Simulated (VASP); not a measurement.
# LiS (Fm-3m) in VASP: density of states with PBE

Aim: the density of states of LiS with PBE.

Program: VASP 6.6.1. These are calculated values, not measurements. Logs are shortened: lines on timing, memory, paths and dates and some standing lists are left out, and cuts for length are marked.

**1. The structure**

It takes space group Fm-3m (No. 225, cubic). The conventional cell has a = 5.013 Å, b = 5.013 Å, c = 5.013 Å, α = 90.00°, β = 90.00°, γ = 90.00°. Li (site symmetry m-3m) has 6 S at 2.51 Å as nearest neighbours. S (site symmetry m-3m) has 6 Li at 2.51 Å as nearest neighbours.

The cell was built by a generator and needn't be a form met in nature.

**2. Density of states, PBE**

POSCAR reads:

```
LiS
1.0
    0.0000000000      2.5066034116      2.5066034116
    2.5066034116      0.0000000000      2.5066034116
    2.5066034116      2.5066034116      0.0000000000
Li S
1 1
Direct
    0.5000000000      0.5000000000      0.5000000000
    0.0000000000      0.0000000000      0.0000000000
```

INCAR.step1 reads:

```
SYSTEM = LiS
PREC = Accurate
ENCUT = 520
EDIFF = 1E-6
ISMEAR = 0
SIGMA = 0.1
LREAL = .FALSE.
LASPH = .TRUE.
NELM = 100
ALGO = Normal
ISIF = 2
LWAVE = .FALSE.
LCHARG = .TRUE.
GGA = PE
NBANDS = 12
```

KPOINTS.step1 reads:

```
regular mesh
0
G
  20 20 20
  0 0 0
```

INCAR.step2 reads:

```
SYSTEM = LiS
PREC = Accurate
ENCUT = 520
EDIFF = 1E-6
ISMEAR = -5
SIGMA = 0.1
LREAL = .FALSE.
LASPH = .TRUE.
NELM = 100
ALGO = Normal
ISIF = 2
LWAVE = .FALSE.
LCHARG = .FALSE.
GGA = PE
LORBIT = 11
NBANDS = 12
NEDOS = 1001
ICHARG = 11
```

KPOINTS.step2 reads:

```
regular mesh
0
G
  30 30 30
  0 0 0
```

Potentials or basis: VASP PAW PBE potentials, release 64 (Li_sv, S).

Command:

```console
cat potpaw_PBE.64/Li_sv/POTCAR potpaw_PBE.64/S/POTCAR > POTCAR
cp INCAR.step1 INCAR
cp KPOINTS.step1 KPOINTS
mpirun -np 1 vasp_std > vasp.out
cp INCAR.step2 INCAR
cp KPOINTS.step2 KPOINTS
mpirun -np 1 vasp_std > vasp.out
```

OUTCAR:

```text
SYSTEM = LiS
   PREC = Accurate
   ENCUT = 520
   EDIFF = 1E-6
   ISMEAR = -5
   LREAL = .FALSE.
   LASPH = .TRUE.
   NELM = 100
   ISIF = 2
   GGA = PE
   LORBIT = 11
   ICHARG = 11

 ion  position               nearest neighbor table
   1  0.500  0.500  0.500-   2 2.51   2 2.51   2 2.51   2 2.51   2 2.51   2 2.51
   2  0.000  0.000  0.000-   1 2.51   1 2.51   1 2.51   1 2.51   1 2.51   1 2.51

  LATTYP: Found a face centered cubic cell.
 ALAT       =     5.0132068232

  Lattice vectors:

 A1 = (   0.0000000000,   2.5066034116,   2.5066034116)
 A2 = (   2.5066034116,   0.0000000000,   2.5066034116)
 A3 = (   2.5066034116,   2.5066034116,   0.0000000000)

Analysis of symmetry for initial positions (statically):
=====================================================================
 Subroutine PRICEL returns:
 Original cell was already a primitive cell.

 Routine SETGRP: Setting up the symmetry group for a
 face centered cubic supercell.

 Subroutine GETGRP returns: Found 48 space group operations
 (whereof 48 operations were pure point group operations)
 out of a pool of 48 trial point group operations.

The static configuration has the point symmetry O_h .

Analysis of symmetry for dynamics (positions and initial velocities):
=====================================================================
 Subroutine PRICEL returns:
 Original cell was already a primitive cell.

 Routine SETGRP: Setting up the symmetry group for a
 face centered cubic supercell.

 Subroutine GETGRP returns: Found 48 space group operations
 (whereof 48 operations were pure point group operations)
 out of a pool of 48 trial point group operations.

The dynamic configuration has the point symmetry O_h .

 Subroutine INISYM returns: Found 48 space group operations
 (whereof 48 operations are pure point group operations),
 and found     1 'primitive' translations

----------------------------------------------------------------------------------------

                                     Primitive cell

  volume of cell :      31.4983

  direct lattice vectors                    reciprocal lattice vectors
     0.000000000  2.506603412  2.506603412    -0.199473119  0.199473119  0.199473119
     2.506603412  0.000000000  2.506603412     0.199473119 -0.199473119  0.199473119
     2.506603412  2.506603412  0.000000000     0.199473119  0.199473119 -0.199473119

  length of vectors
     3.544872540  3.544872540  3.544872540     0.345497576  0.345497576  0.345497576

  position of ions in fractional coordinates (direct lattice)
     0.500000000  0.500000000  0.500000000
[... 98 lines left out ...]
   IMIX   =      4    mixing-type and parameters
     AMIX     =   0.40;   BMIX     =  1.00
     AMIX_MAG =   1.60;   BMIX_MAG =  1.00
  volume/ion in A,a.u.               =      15.75       106.28
  Fermi-wavevector in a.u.,A,eV,Ry     =   1.078268  2.037631 15.818975  1.162662
  Thomas-Fermi vector in A             =   2.214202
   LORBIT       =     11    0 simple, 1 ext, 2 COOP (PROOUT), +10 PAW based schemes
   GGA     = PE    functional components
   LHFCALC =     F    Hartree Fock is set to
   AEXX    =    0.0000 exact exchange contribution
   IVDW    =     0    specifies the selected vdW correction
   LEPSILON=     F    determine dielectric tensor
   LRPA    =     F    only Hartree local field effects (RPA)
 non-spin polarized calculation
 Fermi weights with tetrahedron method with Bloechl corrections
  energy-cutoff  :      520.00
  volume of cell :       31.50
 maximum number of plane-waves:       878

 number of electron       8.9999995 magnetization

 Free energy of the ion-electron system (eV)
  ---------------------------------------------------
  ext. energy  EPLUGINS =         0.00000000
  ---------------------------------------------------
  free energy    TOTEN  =        -7.07021264 eV

  energy without entropy =       -7.07021264  energy(sigma->0) =       -7.07021264

 E-fermi :   2.4572     XC(G=0):  -9.2941

 val. band max:        2.4811399987   @ k =   0.4000   0.1000   0.0000
 cond. band min:       2.4421632858   @ k =   0.3333   0.1333   0.0000
 fundamental gap:     -0.0389767129
 Fermi energy:         2.4571972055

 k-point     1 :       0.0000    0.0000    0.0000
  band No.  band energies     occupation
      1     -41.5976      2.00000
      2      -9.7716      2.00000
      3       3.1321      0.00000
      4       3.1321      0.00000
      5       3.1321      0.00000
      6       9.7025      0.00000
      7      12.7509      0.00000
      8      12.7509      0.00000
      9      12.7509      0.00000
     10      15.6494      0.00000
     11      15.6495      0.00000
     12      16.2256      0.00000
[... 331 lines left out ...]
 k-point    24 :       0.2667    0.0333    0.0000
  band No.  band energies     occupation
      1     -41.5953      2.00000
      2      -9.2688      2.00000
      3       0.7581      2.00000
      4       2.8225      0.00000
      5       2.9437      0.00000
      6       9.5450      0.00000
      7      11.4946      0.00000
      8      11.8173      0.00000
      9      13.4484      0.00000
     10      14.8437      0.00000
     11      15.4073      0.00000
     12      17.2355      0.00000

 [... further k-points ...]

------------------------ aborting loop because EDIFF is reached ----------------------------------------

  FORCE on cell =-STRESS in cart. coord.  units (eV):
  Direction    XX          YY          ZZ          XY          YZ          ZX
  --------------------------------------------------------------------------------------
  -------------------------------------------------------------------------------------
  Total       -0.0388521     -0.0388521     -0.0388521      0.0000000      0.0000000      0.0000000
  in kB       -1.9762343     -1.9762343     -1.9762343      0.0000000      0.0000000      0.0000000
  external PRESSURE =      -1.9762343 kB  Pullay stress =       0.0000000 kB

 VOLUME and BASIS-vectors are now :
 -----------------------------------------------------------------------------
  energy-cutoff  :      520.00
  volume of cell :       31.50
      direct lattice vectors                 reciprocal lattice vectors
     0.000000000  2.506603412  2.506603412    -0.199473119  0.199473119  0.199473119
     2.506603412  0.000000000  2.506603412     0.199473119 -0.199473119  0.199473119
     2.506603412  2.506603412  0.000000000     0.199473119  0.199473119 -0.199473119

 POSITION                                       TOTAL-FORCE (eV/Angst)
 -----------------------------------------------------------------------------------
      2.50660      2.50660      2.50660        -0.000000     -0.000000     -0.000000
      0.00000      0.00000      0.00000         0.000000      0.000000      0.000000
 -----------------------------------------------------------------------------------
    total drift:                                0.000000      0.000000      0.000000

  FREE ENERGIE OF THE ION-ELECTRON SYSTEM (eV)
  ---------------------------------------------------
  free  energy   TOTEN  =        -7.0702126391 eV

  energy  without entropy=       -7.0702126391  energy(sigma->0) =       -7.07021264

 total charge

# of ion       s       p       d       tot
------------------------------------------
    1        2.020   0.056   0.000   2.076
    2        1.365   2.277   0.000   3.642
--------------------------------------------------
tot          3.384   2.333   0.000   5.718
```

OUTCAR.step1:

```text
SYSTEM = LiS
   PREC = Accurate
   ENCUT = 520
   EDIFF = 1E-6
   ISMEAR = 0
   LREAL = .FALSE.
   LASPH = .TRUE.
[... 582 lines left out ...]
      2.50660      2.50660      2.50660         0.000000      0.000000      0.000000
      0.00000      0.00000      0.00000        -0.000000     -0.000000     -0.000000
 -----------------------------------------------------------------------------------
    total drift:                                0.000000      0.000000      0.000000

  FREE ENERGIE OF THE ION-ELECTRON SYSTEM (eV)
  ---------------------------------------------------
  free  energy   TOTEN  =        -7.0748083088 eV

  energy  without entropy=       -7.0654212622  energy(sigma->0) =       -7.07011479
```

Wall time 3.6 min (1 thread of Intel Xeon Platinum 8488C (Sapphire Rapids), shared host); peak memory 0.34 GiB.

What came out:

```
Valence electrons inside the program's atomic spheres : Li 2.08; S 3.64
```

States per cell in windows of 1 eV (zero at the Fermi level; states under -8 eV left out):
```tsv
from (eV)	total	S2_p	Li1_p	S2_s	Li1_s	Li1_d	S2_d
-8.0	0.00	0.00	0.00	0.00	0.00	0.00	0.00
-7.0	0.00	0.00	0.00	0.00	0.00	0.00	0.00
-6.0	0.00	0.00	0.00	0.00	0.00	0.00	0.00
-5.0	0.00	0.00	0.00	0.00	0.00	0.00	0.00
-4.0	0.68	0.26	0.01	0.00	0.01	0.00	0.00
-3.0	1.21	0.48	0.01	0.02	0.02	0.00	0.00
-2.0	1.16	0.52	0.01	0.01	0.01	0.00	0.00
-1.0	2.05	1.07	0.02	0.01	0.01	0.00	0.00
0.0	0.97	0.57	0.01	0.00	0.00	0.00	0.00
1.0	0.00	0.00	0.00	0.00	0.00	0.00	0.00
2.0	0.00	0.00	0.00	0.00	0.00	0.00	0.00
3.0	0.00	0.00	0.00	0.00	0.00	0.00	0.00
4.0	0.00	0.00	0.00	0.00	0.00	0.00	0.00
5.0	0.00	0.00	0.00	0.00	0.00	0.00	0.00
6.0	0.51	0.01	0.02	0.03	0.02	0.00	0.00
7.0	1.51	0.05	0.09	0.08	0.06	0.00	0.00
```

Caveat: the cutoff is under 1.25 times the usual one of these potentials, so pressure, stress and relaxed cells hold a basis-set (Pulay) error; tetrahedron occupations give inexact forces and stress in metals.
